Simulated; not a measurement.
# armchair graphene nanoribbon (N = 10, bare edges): bands by functional and under strain

What gap, if any, does the armchair graphene nanoribbon (N = 10, bare edges) have, and how does it change with the functional and under strain?

Main program and level: unnamed code; DFT PBE, plane waves, PAW; relaxation of a wire's period, in the first sound run; inputs show where later runs differ.

**1. The starting structure**

The cell holds 20 atoms: 20 C. Its edges and angles: a = 18.068 Å, b = 7.000 Å, c = 4.260 Å, α = 90.0°, β = 90.0°, γ = 90.0°. Vacuum lies along a and b. The structure's axis is c.

**2. Relaxing the period**

Band widths follow the bond lengths, so the wire is relaxed first. The atoms and the third cell vector are free; the box across stays fixed as vacuum. Moments are seeded so that a magnetic state can form if it lies lower. A Fermi-Dirac smearing is set since the result may be a metal. The pressure printed is a third of the stress's trace over the whole box, vacuum included; only the stress along the axis is relaxed.

The input, input.yaml:

```yaml
crystal:
  lattice:
    - [18.068, 0.0, 0.0]
    - [0.0, 7.0, 0.0]
    - [0.0, 0.0, 4.26]
  atoms:
    - { symbol: C, position: [0.193712641, 0.5, 0.0], spin: 0.5 }
    - { symbol: C, position: [0.329837954, 0.5, 0.0] }
    - { symbol: C, position: [0.465963266, 0.5, 0.0] }
    - { symbol: C, position: [0.602088579, 0.5, 0.0] }
    - { symbol: C, position: [0.738213891, 0.5, 0.0] }
    - { symbol: C, position: [0.193712641, 0.5, 0.333333333], spin: 0.5 }
    - { symbol: C, position: [0.329837954, 0.5, 0.333333333] }
    - { symbol: C, position: [0.465963266, 0.5, 0.333333333] }
    - { symbol: C, position: [0.602088579, 0.5, 0.333333333] }
    - { symbol: C, position: [0.738213891, 0.5, 0.333333333] }
    - { symbol: C, position: [0.261775297, 0.5, 0.5] }
    - { symbol: C, position: [0.39790061, 0.5, 0.5] }
    - { symbol: C, position: [0.534025922, 0.5, 0.5] }
    - { symbol: C, position: [0.670151235, 0.5, 0.5] }
    - { symbol: C, position: [0.806276548, 0.5, 0.5], spin: -0.5 }
    - { symbol: C, position: [0.261775297, 0.5, 0.833333333] }
    - { symbol: C, position: [0.39790061, 0.5, 0.833333333] }
    - { symbol: C, position: [0.534025922, 0.5, 0.833333333] }
    - { symbol: C, position: [0.670151235, 0.5, 0.833333333] }
    - { symbol: C, position: [0.806276548, 0.5, 0.833333333], spin: -0.5 }
magnetization:
  spin_polarized: true
kpoints:
  mp_grid: { grid: [1, 1, 19] }
scf:
  occupations: { method: fermi_dirac, width: 0.05 }
hamiltonian:
  xc: pbe
relax:
  cell: { fix: [a, b, alpha, beta, gamma] }
  max_steps: 60
```

Started as:

```console
$ dft run input.yaml --threads 8 --pin off --max-ram 16384MiB --backend cpu --events-out ev --progress --plain --runs-dir out
```

Numbers of over 12 decimals in the logs are rounded to 6 here.

Log:

```text
Engine: dft, aarch64-unknown-linux-gnu
Pseudopotentials: kind: paw
Pseudopotential: C, paw, valence charge 4, recommended cutoff 420 eV (normal), C.paw
Functional definition: PBE
  parameter kappa = 0.804
  parameter beta = 0.066725
  exchange = pbe_x(kappa = kappa, mu = beta*pi^2/3)
  correlation = pbe_c(beta = beta)
Crystal: 20 atoms, lattice volume = 538.788 Å³
Basis set: ecut = 420 eV, 10525 PW (Γ), exchange–correlation on 250×96×60 points (8 copies of the dense FFT grid, shifted against one another)
Bands: 61, of which v1, the nominal top of the filled ones, is band 40 counted from 1 (39 counted from 0)
Symmetry: 4 space group operations
Space group: Pmm2 (ITA 25), of the structure as read, at distance tolerance 8.1e-5 Å
Magnetic group: BNS 51.293 (UNI 391), of the structure as read, at distance tolerance 8.1e-5 Å
k-points: 10 of 19
Non-local potential: C, projectors of the file, l = 0: 2, l = 1: 2, l = 2: 1
PAW form: soft (Blöchl's): semilocal exchange-correlation on the pseudo side does not see the compensation charge
PAW one-centre angular grid: C, 110 points (default); XC on 64 Gauss nodes
Initial density: superposition of atomic densities (neutral atoms: chi_scale 0, normalization atom)
Starting moments: Σ|m| = 2 μB on 4 of 20 sites
Starting magnetic order: antiferromagnet; an inversion exchanges its spin sublattices: spin-degenerate at every k-point
Initial wavefunctions: pseudopotential atomic-orbital guess
Functional: x = pbe(κ = 0.804, μ = 0.219515), c = pbe(β = 0.066725)
SCF iter   1: F=—  HF=-5018.815353 eV  |F-HF|=—  |Δ(HF+E_count)|=         —  Δρ=3.72e-2 (↑3.72e-2 ↓3.72e-2)  dr2=2.79e1  dr2_m=2.59e-1  M=0.000 μB ∫|m|=0.471 μB  β_m=0.30  ethr=3.10e-3  ⟨swp⟩=10.2  Hψ=7249  notcnv=0  defer=110
preconditioner: auto → LDOS  [metal: Δε(μ)=0.069 eV  Ē_g=14.963 eV  σ=0.050 eV  W_gap=0.32  n_scr=76 (ndim 8)  ℏωp=14.3 eV  f_vac=0.543  D(μ)=3.19/eV (n_scr^D=10)]
spin=Collinear: LDOS preconditioning applied to the charge; magnetization (m = ρ↑ − ρ↓) channel mixes plain (no charge-response kernel on spin).
SCF iter   2: F=—  HF=-5012.031522 eV  |F-HF|=—  |Δ(HF+E_count)|=    6.78e0  Δρ=2.36e-2 (↑2.36e-2 ↓2.36e-2)  dr2=1.12e1  dr2_m=1.33e-1  M=0.001 μB ∫|m|=0.431 μB  β_m=0.30  ethr=3.10e-3  ⟨swp⟩=2.8  Hψ=2396  notcnv=0  defer=264
SCF iter   3: F=—  HF=-5008.183681 eV  |F-HF|=—  |Δ(HF+E_count)|=    3.85e0  Δρ=5.53e-3 (↑5.53e-3 ↓5.45e-3)  dr2=4.40e-1  dr2_m=6.30e-2  M=0.001 μB ∫|m|=0.443 μB  β_m=0.30  ethr=3.10e-3  ⟨swp⟩=4.2  Hψ=2435  notcnv=0  defer=262
SCF iter   4: F=—  HF=-5008.213480 eV  |F-HF|=—  |Δ(HF+E_count)|=   2.98e-2  Δρ=2.98e-3 (↑2.92e-3 ↓2.98e-3)  dr2=6.84e-2  dr2_m=3.30e-2  M=0.001 μB ∫|m|=0.439 μB  β_m=0.30  ethr=5.50e-4  ⟨swp⟩=4.2  Hψ=2039  notcnv=0  defer=252
SCF iter   5: F=—  HF=-5008.233797 eV  |F-HF|=—  |Δ(HF+E_count)|=   2.03e-2  Δρ=2.01e-3 (↑1.96e-3 ↓2.01e-3)  dr2=1.27e-2  dr2_m=1.76e-2  M=0.000 μB ∫|m|=0.437 μB  β_m=0.30  ethr=8.55e-5  ⟨swp⟩=2.5  Hψ=1345  notcnv=0  defer=252
SCF iter   6: F=—  HF=-5008.242703 eV  |F-HF|=—  |Δ(HF+E_count)|=   8.91e-3  Δρ=1.43e-3 (↑1.43e-3 ↓1.42e-3)  dr2=9.29e-4  dr2_m=9.67e-3  M=-0.000 μB ∫|m|=0.433 μB  β_m=0.30  ethr=1.59e-5  ⟨swp⟩=2.0  Hψ=1575  notcnv=0  defer=252
SCF iter   7: F=—  HF=-5008.247406 eV  |F-HF|=—  |Δ(HF+E_count)|=   4.70e-3  Δρ=1.06e-3 (↑1.06e-3 ↓1.06e-3)  dr2=1.91e-4  dr2_m=5.51e-3  M=-0.000 μB ∫|m|=0.423 μB  β_m=0.30  ethr=1.16e-6  ⟨swp⟩=2.0  Hψ=1810  notcnv=0  defer=252
Mixer restart at iter 7: flushing history
spin-set hold released at iteration 7 (site moments contracting): the magnetisation degrees of freedom join the quasi-Newton model from the next iteration; the mixer history was flushed
SCF iter   8: F=—  HF=-5008.249891 eV  |F-HF|=—  |Δ(HF+E_count)|=   2.48e-3  Δρ=8.05e-4 (↑8.05e-4 ↓8.04e-4)  dr2=9.93e-5  dr2_m=3.18e-3  M=-0.000 μB ∫|m|=0.414 μB  β_m=0.65  ethr=2.39e-7  ⟨swp⟩=2.0  Hψ=1726  notcnv=0  defer=252
SCF iter   9: F=—  HF=-5008.253127 eV  |F-HF|=—  |Δ(HF+E_count)|=   3.24e-3  Δρ=6.95e-5 (↑6.95e-5 ↓6.95e-5)  dr2=1.15e-5  dr2_m=2.30e-5  M=-0.000 μB ∫|m|=0.388 μB  β_m=0.82  ethr=1.24e-7  ⟨swp⟩=3.0  Hψ=2688  notcnv=0  defer=252
SCF iter  10: F=—  HF=-5008.253105 eV  |F-HF|=—  |Δ(HF+E_count)|=   2.26e-5  Δρ=2.34e-5 (↑2.28e-5 ↓2.34e-5)  dr2=3.43e-6  dr2_m=2.14e-6  M=-0.000 μB ∫|m|=0.385 μB  β_m=0.85  ethr=1.44e-8  ⟨swp⟩=2.0  Hψ=1875  notcnv=0  defer=252
SCF iter  11: F=—  HF=-5008.253107 eV  |F-HF|=—  |Δ(HF+E_count)|=   2.34e-6  Δρ=9.26e-6 (↑8.90e-6 ↓9.26e-6)  dr2=1.11e-6  dr2_m=3.08e-7  M=-0.000 μB ∫|m|=0.384 μB  β_m=0.82  ethr=4.28e-9  ⟨swp⟩=2.0  Hψ=1735  notcnv=0  defer=252
SCF iter  12: F=—  HF=-5008.253107 eV  |F-HF|=—  |Δ(HF+E_count)|=   3.18e-7  Δρ=4.67e-6 (↑4.52e-6 ↓4.67e-6)  dr2=1.02e-7  dr2_m=9.49e-8  M=-0.000 μB ∫|m|=0.383 μB  β_m=0.91  ethr=1.38e-9  ⟨swp⟩=2.0  Hψ=1610  notcnv=0  defer=252
SCF iter  13: F=—  HF=-5008.253108 eV  |F-HF|=—  |Δ(HF+E_count)|=   2.14e-7  Δρ=2.52e-6 (↑2.52e-6 ↓2.51e-6)  dr2=8.54e-8  dr2_m=2.07e-8  M=-0.000 μB ∫|m|=0.382 μB  β_m=0.87  ethr=1.25e-10  ⟨swp⟩=4.0  Hψ=3607  notcnv=0
SCF iter  14: F=—  HF=-5008.253108 eV  |F-HF|=—  |Δ(HF+E_count)|=   3.28e-8  Δρ=5.00e-7 (↑4.82e-7 ↓5.00e-7)  dr2=4.46e-9  dr2_m=6.61e-10  M=0.000 μB ∫|m|=0.382 μB  β_m=0.84  ethr=1.07e-10  ⟨swp⟩=4.0  Hψ=3458  notcnv=0
SCF iter  15: F=-5008.253108 eV  HF=-5008.253108 eV  |F-HF|=1.86e-10  |Δ(HF+E_count)|=  6.05e-10  Δρ=1.71e-7 (↑1.71e-7 ↓1.65e-7)  dr2=4.48e-10  dr2_m=7.31e-11  M=0.000 μB ∫|m|=0.382 μB  ethr=5.57e-12  ⟨swp⟩=3.0  Hψ=2670  notcnv=0
SCF 1 converged in 15 iterations: F = -5008.253108 eV  dr2 = 4.48e-10
  greatest PAW one-centre occupation: 0.676 electrons in one spin orbital (limit 2), on the C atom at site 9 (counted from 0), in its partial waves of l = 0
relax step   1: F+E_penalty+E_count = -5008.25310753 eV  Δ(F+E_penalty+E_count) = +0.000e0 eV  max|allowed force component| = 6.951e0 eV/Å  Δτ_max = 0.0000 Å  P = -1.347 GPa  Ω = 538.788 Å³  fix = [a, b, alpha, beta, gamma]  reactions: a -1.123, b +0.099 GPa  (15 SCF iters, dr2 threshold 1.00e-7 eV, accepted)
Crystal: 20 atoms, lattice volume = 541.396 Å³
Basis set: ecut = 420 eV, 10597 PW (Γ), exchange–correlation on 250×96×60 points (8 copies of the dense FFT grid, shifted against one another)
Initial density: handed on by an earlier stage of this run
Starting moments: Σ|m| = 2 μB on 4 of 20 sites; this step starts from the density that it was given
Initial wavefunctions: those handed on with the density
iter 1 solved again at ethr=7.17e-4 eV; its pass at ethr=3.10e-3 eV (dr2=5.73e-1 eV) is discarded
[...]
preconditioner: auto → Resta (q_TF=auto, 1.980 Å⁻¹)  ε∞=2.1  [insulator: Δε(μ)=0.978 eV  Ē_g=13.652 eV  σ=0.050 eV  W_gap=1.00  n_scr=76 (ndim 8)  ℏωp=14.2 eV  f_vac=0.596  D(μ)=0.00/eV (n_scr^D=0)  ε∞_Penn≈2.1  vacuum switching on, ρ_ref=1.4e-2 e/Å³]
spin=Collinear: Resta preconditioning applied to the charge; magnetization (m = ρ↑ − ρ↓) channel mixes plain (no charge-response kernel on spin).
SCF iter   2: F=—  HF=-5010.341784 eV  |F-HF|=—  |Δ(HF+E_count)|=   2.15e-4  Δρ=2.29e-5 (↑2.29e-5 ↓2.29e-5)  dr2=1.37e-6  dr2_m=2.63e-11  M=-0.000 μB ∫|m|=0.000 μB  β_m=0.63  ethr=3.59e-9  ⟨swp⟩=2.0  Hψ=1958  notcnv=0  defer=24
SCF iter   3: F=—  HF=-5010.341800 eV  |F-HF|=—  |Δ(HF+E_count)|=   1.60e-5  Δρ=1.44e-6 (↑1.44e-6 ↓1.44e-6)  dr2=1.73e-8  dr2_m=8.45e-13  M=0.000 μB ∫|m|=0.000 μB  β_m=0.64  ethr=1.72e-9  ⟨swp⟩=2.0  Hψ=1864  notcnv=0  defer=24
SCF iter   4: F=—  HF=-5010.341802 eV  |F-HF|=—  |Δ(HF+E_count)|=   1.82e-6  Δρ=4.39e-7 (↑4.39e-7 ↓4.39e-7)  dr2=4.28e-9  dr2_m=2.08e-13  M=0.000 μB ∫|m|=0.000 μB  β_m=0.64  ethr=2.16e-11  ⟨swp⟩=3.0  Hψ=1807  notcnv=0  defer=24
SCF iter   5: F=—  HF=-5010.341802 eV  |F-HF|=—  |Δ(HF+E_count)|=   2.96e-9  Δρ=1.56e-7 (↑1.56e-7 ↓1.56e-7)  dr2=2.15e-9  dr2_m=5.33e-14  M=0.000 μB ∫|m|=0.000 μB  β_m=0.54  ethr=5.35e-12  ⟨swp⟩=2.3  Hψ=1676  notcnv=0  defer=24
SCF iter   6: F=—  HF=-5010.341802 eV  |F-HF|=—  |Δ(HF+E_count)|=   2.23e-9  Δρ=7.17e-8 (↑7.14e-8 ↓7.17e-8)  dr2=2.23e-10  dr2_m=1.84e-14  M=0.000 μB ∫|m|=0.000 μB  β_m=0.53  ethr=2.69e-12  ⟨swp⟩=2.1  Hψ=1284  notcnv=0  defer=24
SCF iter   7: F=-5010.341802 eV  HF=-5010.341802 eV  |F-HF|=4.25e-10  |Δ(HF+E_count)|=  5.00e-10  Δρ=2.25e-8 (↑2.23e-8 ↓2.25e-8)  dr2=1.52e-11  dr2_m=6.65e-15  M=0.000 μB ∫|m|=0.000 μB  ethr=1.00e-12  ⟨swp⟩=4.0  Hψ=3346  notcnv=0
the starting moments were not kept: the SCF closed with an absolute magnetisation of 9.3e-8 μB, where they sum to 2 μB in size (4 sites). That is at most 0.1 of that sum. Measured as dr2_m measures the in/out step, that magnetisation stands 8.1e-16 eV from none, at or under the dr2_threshold of 2.0e-10 eV: it is no larger than a step whose dr2_m would equal this threshold.
SCF 9 converged in 7 iterations: F = -5010.341802 eV  dr2 = 1.52e-11
  greatest PAW one-centre occupation: 0.688 electrons in one spin orbital (limit 2), on the C atom at site 0 (counted from 0), in its partial waves of l = 0
relax step   9: F+E_penalty+E_count = -5010.34180184 eV  Δ(F+E_penalty+E_count) = -9.637e-3 eV  max|allowed force component| = 2.008e-3 eV/Å  Δτ_max = 0.0000 Å  P = +0.051 GPa  Ω = 546.787 Å³  fix = [a, b, alpha, beta, gamma]  reactions: a +0.005, b +0.106 GPa  stress off target by 4.25e-2 GPa on what of the cell is left free  SCF on the basis re-selected at this cell (its energy is not comparable with the rows above)  (7 SCF iters)
basis re-selected at this cell: Δ(F+E_penalty+E_count) = -9.637e-3 eV, ΔP = +0.030 GPa vs the last step (what re-selecting the basis moved, of the pressure what is left beyond the Pulay correction that the steps carried, after the strain that the cell walked since its last selection, with what the two solves' SCF thresholds leave and, on support functions, any second-order correction that the steps lacked; it is no m [...]
SCF converged after 7 iterations
Magnetization: 0.0000 μB (40.0000 up, 40.0000 down)
Absolute magnetization: 0.0000 μB (∫|ρ↑−ρ↓|, with the PAW one-centre terms)
Spin contamination: 0.0000 ħ² per cell (⟨S²⟩ above its minimum at these occupations)
Per-site moments (μB) at R_I (Å): [(3.2874402778092167e-9, 0.510728), (-2.2236285543845812e-10, 0.590134), (-2.820895363599211e-11, 0.587311), (8.65032157359e-11, 0.589860), (2.989593674389376e-9, 0.575930), (3.287440254982198e-9, 0.510728), (-2.2236292006514208e-10, 0.590134), (-2.820899344691193e-11, 0.587311), (8.650315668239659e-11, 0.589860), (2.9895935963472152e-9, 0.575930), (-3.0131884126747292e-9, 0.575930), [...]
Free energy (F): -5010.341802 eV
Harris-Foulkes:  -5010.341802 eV  (|F-HF|=4.25e-10)
Internal energy: -5010.341784 eV  (E = F + TS)
E sigma→0 (E₀):  -5010.341793 eV
Entropy (-TS):   -0.000018 eV (-0.001 meV/atom)
Fermi energy:    -1.034518 eV
--- Per-component energies (eV) ---
  E_band       = -787.084595
  E_kinetic    = 1803.033533
  E_local      = -14731.623505  (includes V_loc(G=0)·N_el)
  E_nonlocal   = 547.695331
  E_hartree    = 6453.401200
  E_xc         = -951.989848
  E_vxc        = -1177.532394  (∫ρ·V_xc dr)
  E_paw        = -1986.436296  (= ΣΔE_a)
  E_vpaw       = -135.459958  (= ΣTr[D̂ρ^β])
  E_aug_tail   = 0.000152  (compensation charges beyond the density's cutoff)
  E_ewald      = 3855.577649
  E_smearing   = -0.000018  (= −TS)
  E_closure    = -0.000000  (closes the sum)
  Σ components = -5010.341802   (vs F -5010.341802, Δ=0.00e0)
--- Forces (eV/Å), atoms counted from 1 ---
  atom   1  C     -0.00133571     0.00000000     0.00200807
  atom   2  C     -0.00079225     0.00000000    -0.00047985
  atom   3  C     -0.00041655     0.00000000    -0.00100559
  atom   4  C     -0.00026981     0.00000000    -0.00060467
  atom   5  C     -0.00129542     0.00000000     0.00098583
  atom   6  C     -0.00133571     0.00000000    -0.00200807
  atom   7  C     -0.00079225     0.00000000     0.00047985
  atom   8  C     -0.00041655     0.00000000     0.00100559
  atom   9  C     -0.00026981     0.00000000     0.00060467
  atom  10  C     -0.00129542     0.00000000    -0.00098583
  atom  11  C      0.00129837     0.00000000     0.00098759
  atom  12  C      0.00026929     0.00000000    -0.00060527
  atom  13  C      0.00041622    -0.00000000    -0.00100331
  atom  14  C      0.00079160     0.00000000    -0.00048031
  atom  15  C      0.00133428     0.00000000     0.00200408
  atom  16  C      0.00129837     0.00000000    -0.00098759
  atom  17  C      0.00026929     0.00000000     0.00060527
  atom  18  C      0.00041622    -0.00000000     0.00100331
  atom  19  C      0.00079160     0.00000000     0.00048031
  atom  20  C      0.00133428     0.00000000    -0.00200408
  max |Σ_I F_I| component: 5.90e-8 eV/Å
--- Stress (GPa, compression-positive) ---
        0.005158       0.000000       0.000000
        0.000000       0.106305       0.000000
        0.000000       0.000000       0.042455
  P = ⅓ Tr σ = 0.0513 GPa (0.513 kbar)
--- Relaxed structure (8 steps of the walk, 7 accepted, 1 SCFs on fresh bases) ---
  F+E_penalty+E_count = -5010.34180184 eV   max|allowed force component| = 2.008e-3 eV/Å   (the final SCF, on the basis selected at the relaxed cell)
  cell:  # Å, volume = 546.7875 Å³
    - [18.068, 0.0, 0.0]
    - [0.0, 7.0, 0.0]
    - [0.0, 0.0, 4.323251]
  atoms:
    - { symbol: C, position: [0.199706, 0.5, 0.023472] }
    - { symbol: C, position: [0.329706, 0.5, 0.000727372] }
    - { symbol: C, position: [0.466045, 0.5, 0.00023511] }
    - { symbol: C, position: [0.602127, 0.5, 0.00103773] }
    - { symbol: C, position: [0.738569, 0.5, 0.00421877] }
    - { symbol: C, position: [0.199706, 0.5, 0.309861] }
    - { symbol: C, position: [0.329706, 0.5, 0.332606] }
    - { symbol: C, position: [0.466045, 0.5, 0.333098] }
    - { symbol: C, position: [0.602127, 0.5, 0.332296] }
    - { symbol: C, position: [0.738569, 0.5, 0.329115] }
    - { symbol: C, position: [0.261420, 0.5, 0.504219] }
    - { symbol: C, position: [0.397862, 0.5, 0.501038] }
    - { symbol: C, position: [0.533944, 0.5, 0.500235] }
    - { symbol: C, position: [0.670283, 0.5, 0.500727] }
    - { symbol: C, position: [0.800283, 0.5, 0.523472] }
    - { symbol: C, position: [0.261420, 0.5, 0.829115] }
    - { symbol: C, position: [0.397862, 0.5, 0.832296] }
    - { symbol: C, position: [0.533944, 0.5, 0.833098] }
    - { symbol: C, position: [0.670283, 0.5, 0.832606] }
    - { symbol: C, position: [0.800283, 0.5, 0.809861] }
```

Elapsed: 82 s, on 8 threads of Arm Neoverse V2, shared host; peak memory 1.7 GiB; 11 min of CPU time.

The steps of the relaxation:

| step | energy less that of the first step (eV) | largest force component (eV/Å) | pressure (GPa) | volume (Å³) |
| --- | --- | --- | --- | --- |
| 1 | 0.0000 | 6.9507 | -1.35 | 538.79 |
| 2 | -1.5498 | 4.4061 | -0.69 | 541.40 |
| 3 | 1.0788 | 21.6226 | 3.37 | 552.26 |
| 4 | -1.9920 | 2.4522 | -0.36 | 545.83 |
| 5 | -2.0765 | 0.3807 | -0.08 | 547.05 |
| 6 | -2.0787 | 0.0949 | 0.02 | 546.30 |
| 7 | -2.0790 | 0.0142 | 0.03 | 546.79 |
| 8 | -2.0791 | 0.0017 | 0.02 | 546.79 |
| 9* | -2.0887 | 0.0020 | 0.05 | 546.79 |

Relaxation steps marked * repeat the geometry before them on a plane-wave basis chosen anew for their cell, so energy and pressure can jump there. Relaxation step 3 was tried and not accepted.

The run keeps the 4 symmetry operations that it works with, so distortions that break them were not tested.

| cell as run | before | after | change |
| --- | --- | --- | --- |
| c (Å) | 4.260 | 4.323 | +1.5 % |

The atoms that moved most (Å, along periodic axes as changes of fractional coordinates times the final cell, across vacuum about the mean position):

| atom | dx | dy | dz | length |
| --- | --- | --- | --- | --- |
| C15 | -0.108 | 0.000 | 0.101 | 0.148 |
| C20 | -0.108 | 0.000 | -0.101 | 0.148 |
| C6 | 0.108 | 0.000 | -0.101 | 0.148 |
| C1 | 0.108 | 0.000 | 0.101 | 0.148 |
| C10 | 0.006 | 0.000 | -0.018 | 0.019 |
| C5 | 0.006 | 0.000 | 0.018 | 0.019 |
| C11 | -0.006 | 0.000 | 0.018 | 0.019 |
| C16 | -0.006 | 0.000 | -0.018 | 0.019 |

Numbers from this step:

* cell length along the wire: 4.323 Å

The cell's length comes to 4.323 Å with no moment.

(Part 1 of 4 ends here.)

[Logs are printed without paths, hosts, clocks, repeated set-up lines and the standing remarks that a program may print on its own settings, such as how far it seeks lower states.]

[Hosts, paths, dates, database ids (printed as entryN), source tags and the programs' standing remarks are cut or masked in the printed files.]
